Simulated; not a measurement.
input.yaml

```yaml
crystal:
  lattice:
    - [2.9237429662, 0.0, 0.0]
    - [-1.4618714831, 2.5320356829, 0.0]
    - [0.0, 0.0, 5.1955457482]
  atoms:
    - { symbol: Ta, position: [0.3333333333, 0.6666666667, 0.25] }
    - { symbol: Ta, position: [0.6666666667, 0.3333333333, 0.75] }
hamiltonian:
  xc: r2scan
  pseudopotentials:
    kind: paw
    paw:
      Ta: "pseudopotentials/Ta.paw"
basis:
  ecutwfc: 500
  fft_grid_basis: typed
kpoints:
  mp_grid: { grid: [14, 14, 7], shift: [0, 0, 0] }
magnetization:
  spin_polarized: false
scf:
  occupations: { method: fermi_dirac, width: 0.1 }
  lower_state_search: "off"
output:
  stress: true
```

and its output:

```
Engine: dft, x86_64-unknown-linux-gnu
Pseudopotentials: kind: paw
Pseudopotential: Ta, paw, valence charge 13, recommended cutoff 500 eV (meta_gga) 
Functional definition: r2SCAN
  parameter k0 = 0.174
  parameter k1 = 0.065
  parameter a1 = 4.9479
  exchange = r2scan_x(k0 = k0, k1 = k1, a1 = a1)
  correlation = r2scan_c
Crystal: 2 atoms, lattice volume = 38.463 Å³
Basis set: ecut = 500 eV, 991 PW (Γ), exchange–correlation on 96×96×160 points (64 copies of the dense FFT grid, shifted against one another)
Bands: 17, of which v1, the nominal top of the filled ones, is band 13 counted from 1 (12 counted from 0)
Symmetry: 24 space group operations
Space group: P63/mmc (ITA 194), of the structure as read, at distance tolerance 3.4e-5 Å
k-points: 96 of 1372
Non-local potential: Ta, projectors of the file, l = 0: 3, l = 1: 2, l = 2: 2, l = 3: 1
PAW form: soft (Blöchl's): semilocal exchange-correlation on the pseudo side does not see the compensation charge
PAW frozen core: Ta, regenerated for the run's functional (the file was generated under x = pbe(κ = 0.804, μ = 0.2195149727645171), c = pbe(β = 0.06672455060314922))
PAW one-centre angular grid: Ta, 590 points (default); XC on 160 Gauss nodes
Initial density: superposition of atomic densities (neutral atoms: chi_scale 0, normalization atom), corrected by the library's trained network
Initial wavefunctions: pseudopotential atomic-orbital guess
Functional: x = r2scan, c = r2scan; τ floored in thin density (d = 2e-4 eV/Å³)
SCF iter   1: F=-19888.034297 eV  HF=-19888.009550 eV  |F-HF|=2.47e-2  |Δ(HF+E_count)|=         —  Δρ=8.08e-3  dr2=1.08e-2  dr2_τ=2.80e-2  ethr=1.77e-3  ⟨swp⟩=5.4  Hψ=8267  notcnv=0
SCF iter   2: F=-19888.037313 eV  HF=-19888.036197 eV  |F-HF|=1.12e-3  |Δ(HF+E_count)|=   2.66e-2  Δρ=5.27e-3  dr2=4.63e-3  dr2_τ=5.41e-4  ethr=4.15e-5  ⟨swp⟩=2.1  Hψ=3318  notcnv=0
SCF iter   3: F=-19888.038057 eV  HF=-19888.038030 eV  |F-HF|=2.75e-5  |Δ(HF+E_count)|=   1.83e-3  Δρ=6.72e-4  dr2=9.42e-5  dr2_τ=2.57e-5  ethr=1.78e-5  ⟨swp⟩=2.0  Hψ=2501  notcnv=0
SCF iter   4: F=-19888.038070 eV  HF=-19888.038067 eV  |F-HF|=3.32e-6  |Δ(HF+E_count)|=   3.66e-5  Δρ=2.66e-4  dr2=1.93e-5  dr2_τ=1.10e-6  ethr=3.62e-7  ⟨swp⟩=2.4  Hψ=2556  notcnv=0
SCF iter   5: F=-19888.038071 eV  HF=-19888.038071 eV  |F-HF|=3.01e-7  |Δ(HF+E_count)|=   4.61e-6  Δρ=5.19e-5  dr2=6.38e-7  dr2_τ=5.99e-8  ethr=7.43e-8  ⟨swp⟩=2.3  Hψ=2102  notcnv=0
SCF iter   6: F=-19888.038072 eV  HF=-19888.038071 eV  |F-HF|=5.39e-8  |Δ(HF+E_count)|=   3.09e-7  Δρ=1.85e-5  dr2=6.22e-8  dr2_τ=8.37e-9  ethr=3.85e-10  ⟨swp⟩=4.8  Hψ=5995  notcnv=0
SCF 1 converged in 6 iterations: F = -19888.038072 eV  dr2 = 6.22e-8
SCF converged after 6 iterations
Free energy (F): -19888.038072 eV
Harris-Foulkes:  -19888.038071 eV  (|F-HF|=5.39e-8)
Internal energy: -19887.954892 eV  (E = F + TS)
E sigma→0 (E₀):  -19887.996482 eV
Entropy (-TS):   -0.083179 eV (-41.590 meV/atom)
Fermi energy:    17.592022 eV
--- Per-component energies (eV) ---
  E_band       = -267.907364
  E_kinetic    = 730.242367
  E_local      = -1177.521957  (includes V_loc(G=0)·N_el)
  E_nonlocal   = 28.962936
  E_hartree    = 404.934353
  E_xc         = -407.264218
  E_vxc        = -441.887270  (∫ρ·V_xc dr)
  E_paw        = -16845.236187  (= ΣΔE_a)
  E_vpaw       = -239.886032  (= ΣTr[D̂ρ^β])
  E_aug_tail   = 0.000155  (compensation charges beyond the density's cutoff)
  E_vtau       = 22.315048  (kinetic-family band-sum trace: ∫τ·v_τ [+ j·A + Jᵃ·Aᵃ] dr)
  E_ewald      = -2620.559781
  E_core_change = -1.512561  (= ΣΔE_core)
  E_smearing   = -0.083179  (= −TS)
  E_closure    = 0.000000  (closes the sum)
  Σ components = -19888.038072   (vs F -19888.038072, Δ=0.00e0)
--- Stress (GPa, compression-positive) ---
       -6.951941      -0.000000       0.000000
        0.000000      -6.951941       0.000000
        0.000000       0.000000      -7.061103
  P = ⅓ Tr σ = -6.9883 GPa (-69.883 kbar)
```

Command:

```sh
dft run input.yaml --threads 1 --pin off --max-ram 3584MiB --backend cpu --events-out ev --progress --plain --runs-dir out
```

On 1 thread of Intel(R) Xeon(R) Platinum 8259CL CPU @ 2.50GHz (Skylake/Cascade Lake) (shared host) this took about 9.4 s of wall time and 9.3 s of CPU time.
